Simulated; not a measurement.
Molecular dynamics on a 2×2×2 supercell (32 atoms) of MgZnO2 (ordering on rocksalt), relaxed with r2SCAN. Forces come from PBEsol in a plane-wave code: a Langevin thermostat at fixed volume, 800 K, steps of 1.5 fs. Spin polarisation is off, nuclei are classical, and the run is far too short for thermal averages. The structure comes from a prototype and may be hypothetical.

```yaml
crystal:
  lattice:
    - [5.9986277009, 0.0, 0.0]
    - [0.0, 5.9986277009, 0.0]
    - [0.0, 0.0, 8.4680971866]
  atoms:
    - { symbol: Mg, position: [0.0, 0.0, 0.0] }
    - { symbol: O, position: [0.0, 0.0, 0.25] }
    - { symbol: Zn, position: [0.25, 0.25, 0.25] }
    - { symbol: O, position: [0.25, 0.25, 0.0] }
    - { symbol: Mg, position: [0.0, 0.0, 0.5] }
    - { symbol: O, position: [0.0, 0.0, 0.75] }
    - { symbol: Zn, position: [0.25, 0.25, 0.75] }
    - { symbol: O, position: [0.25, 0.25, 0.5] }
    - { symbol: Mg, position: [0.0, 0.5, 0.0] }
    - { symbol: O, position: [0.0, 0.5, 0.25] }
    - { symbol: Zn, position: [0.25, 0.75, 0.25] }
    - { symbol: O, position: [0.25, 0.75, 0.0] }
    - { symbol: Mg, position: [0.0, 0.5, 0.5] }
    - { symbol: O, position: [0.0, 0.5, 0.75] }
    - { symbol: Zn, position: [0.25, 0.75, 0.75] }
    - { symbol: O, position: [0.25, 0.75, 0.5] }
    - { symbol: Mg, position: [0.5, 0.0, 0.0] }
    - { symbol: O, position: [0.5, 0.0, 0.25] }
    - { symbol: Zn, position: [0.75, 0.25, 0.25] }
    - { symbol: O, position: [0.75, 0.25, 0.0] }
    - { symbol: Mg, position: [0.5, 0.0, 0.5] }
    - { symbol: O, position: [0.5, 0.0, 0.75] }
    - { symbol: Zn, position: [0.75, 0.25, 0.75] }
    - { symbol: O, position: [0.75, 0.25, 0.5] }
    - { symbol: Mg, position: [0.5, 0.5, 0.0] }
    - { symbol: O, position: [0.5, 0.5, 0.25] }
    - { symbol: Zn, position: [0.75, 0.75, 0.25] }
    - { symbol: O, position: [0.75, 0.75, 0.0] }
    - { symbol: Mg, position: [0.5, 0.5, 0.5] }
    - { symbol: O, position: [0.5, 0.5, 0.75] }
    - { symbol: Zn, position: [0.75, 0.75, 0.75] }
    - { symbol: O, position: [0.75, 0.75, 0.5] }
kpoints:
  mp_grid: { grid: [2, 2, 2] }
hamiltonian:
  xc: pbesol
scf:
  occupations: { method: fermi_dirac, width: 0.069 }
md:
  ensemble: nvt_langevin
  temperature: 800
  timestep: 1.5
  n_steps: 20
  initial_velocities: maxwell_boltzmann
  seed: 7317
```

Run as `dft run input.yaml --threads 4 --pin off --max-ram 3686MiB --backend cpu --events-out ev --progress --plain --runs-dir out`. Wall time 2.7 min on 4 threads of Arm Neoverse V1 (shared host); peak host memory 1.6 GiB.

Task: How do temperature and energy develop?

Result: The temperature starts at 775 K, is lowest at step 15 (308 K, 22.5 fs) and ends at 458 K. The thermostat hasn't had time to restore it. The atoms start on their lattice sites with kinetic energy alone, so much of it first passes into potential energy. By the last step the atoms have moved 0.16 Å in the root mean square, the drift of the whole cell taken out, 0.28 Å at most.
```csv
step,t (fs),T (K),free energy F from step 0 (meV/atom),kinetic energy (meV/atom),largest force (eV/Å)
0,0,775,0.0,100.2,0.00
1,1.5,795,1.0,102.8,0.28
2,3,761,3.9,98.3,0.56
3,4.5,761,8.5,98.3,0.83
4,6,700,14.6,90.5,1.10
5,7.5,686,22.0,88.7,1.36
6,9,648,30.3,83.7,1.63
7,10.5,547,39.0,70.7,1.87
8,12,537,47.7,69.4,2.06
9,13.5,476,55.9,61.6,2.22
10,15,435,63.1,56.2,2.33
11,16.5,400,69.0,51.7,2.41
12,18,357,73.9,46.2,2.47
13,19.5,319,77.3,41.3,2.46
14,21,321,79.1,41.5,2.42
15,22.5,308,79.6,39.8,2.33
16,24,324,78.9,41.9,2.21
17,25.5,380,77.2,49.2,2.06
18,27,389,75.0,50.3,1.88
19,28.5,435,73.0,56.3,1.75
20,30,458,71.3,59.2,1.77
```

Positions (Å) and forces (eV/Å) at step 20:
```
Mg  -0.017  -0.105  -0.003    -0.037   0.772  -0.417
O   -0.037   0.015   2.116     0.414  -0.056  -0.052
Zn   1.419   1.526   2.161     1.060  -0.512  -0.308
O    1.317   1.377  -0.169     1.107   0.620   0.698
Mg  -0.046  -0.023   4.210     0.370   0.890   0.061
O    0.133  -0.211   6.190    -0.617   0.214   0.950
Zn   1.483   1.491   6.374    -0.377  -0.377  -0.462
O    1.395   1.635   4.368     0.181  -1.010  -0.132
Mg  -0.031   2.999  -0.133     0.321  -0.718   1.100
O    0.067   2.919   2.081    -0.041   1.148   0.084
Zn   1.428   4.616   2.123     0.296  -1.021  -0.176
O    1.451   4.481  -0.062     0.579  -0.331   0.469
Mg   0.073   3.145   4.249    -0.645  -0.978  -0.250
O   -0.196   2.888   6.343     0.672   0.581  -0.466
Zn   1.507   4.359   6.353    -0.048   0.407  -0.009
O    1.529   4.522   4.207     0.160  -0.447   0.346
Mg   2.979   0.042  -0.007    -0.302  -0.082   0.349
O    2.886  -0.074   2.161     0.079   0.381  -0.547
Zn   4.645   1.533   2.120    -1.320  -0.078  -0.001
O    4.468   1.445   0.031    -0.069   0.249  -0.020
Mg   3.036  -0.194   4.400    -0.124   0.900  -1.519
O    3.194   0.067   6.388    -1.099  -1.086   0.002
Zn   4.392   1.513   6.377     0.958   0.486  -0.264
O    4.359   1.370   4.175     0.869   0.155   0.471
Mg   3.083   3.072   0.081    -0.684  -0.562   0.163
O    2.986   2.826   2.139     0.053   0.628  -0.750
Zn   4.458   4.562   2.059    -0.305  -0.281   0.553
O    4.562   4.478   0.098    -0.603   0.033  -0.469
Mg   2.997   2.762   4.124     0.072   1.259   0.220
O    3.061   3.118   6.514    -0.574  -0.224  -0.976
Zn   4.519   4.513   6.284     0.288  -0.069   0.263
O    4.585   4.511   4.040    -0.633  -0.893   1.087
```
